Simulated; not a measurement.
Method: DFT PBE, scalar-relativistic, plane waves, PAW. Settings: cutoff 420 eV, Γ-centred meshes spaced at most about 0.3 Å⁻¹, and about 0.25 Å⁻¹ or finer for metals (2π included), Gaussian smearing. No spin polarisation.

Formation energies are uncorrected and refer to the elements' standard structures at the same level (O₂ as a molecule).

All energies are static (0 K, no zero-point motion). Larger cells and other orderings weren't all tried, so the list isn't exhaustive. Spin–orbit coupling, which can matter for Tl, is left out. An odd number of electrons in the primitive cell allows no gap without spin; a larger cell or a magnetic state could open one.

A search for Tl3O gave 8 distinct relaxed structures. Coordination counts Tl atoms around O (those within 1.25 times the shortest such distance or 1.15 times the sum of covalent radii; a plus sign parts nearer from farther groups). Cells relaxed within their symmetry can be saddle points.

Question: What is the best candidate for Tl3O?

Answer: The one with space group C2/m (No. 12), reached from: a relaxed cell, shaken at random and relaxed again. It has a = 6.158 Å, b = 3.568 Å, c = 9.966 Å, β = 99.5°, 27.0 Å³/atom, no gap on the mesh. Tl on a site of symmetry m is surrounded by 3 O at 2.56–2.57 Å and 7 Tl at 3.39–3.57 Å; around Tl on a site of symmetry 2/m lie 8 Tl at 3.39–3.57 Å; O has 6 Tl at 2.56–2.57 Å. Its energy over the elements is −0.39 eV/atom. Whether it is stable depends on the other phases of the system, which aren't compared here. An observed structure of this formula, if there is one, may be missing.

```yaml
crystal:
  lattice:
    - [3.07910, -1.78392, 0.00000]
    - [3.07910, 1.78392, 0.00000]
    - [-1.64964, 0.00000, 9.82853]
  atoms:
    - { symbol: Tl, position: [0.37425, 0.37425, 0.65564] }
    - { symbol: Tl, position: [0.62575, 0.62575, 0.34436] }
    - { symbol: Tl, position: [0.50000, 0.50000, 0.00000] }
    - { symbol: O, position: [0.00000, 0.00000, 0.50000] }
```

Question: How much higher is the P2_1 structure with 27.8 Å³/atom and coordination O 4 (reached from: a relaxed cell, shaken at random and relaxed again)?

Answer: 22 meV/atom. It has no gap on its mesh.

Question: How much higher is the Amm2 structure with 34.1 Å³/atom and coordination O 3+2 (reached from: random cell)?

Answer: 121 meV/atom. It has no gap on its mesh.
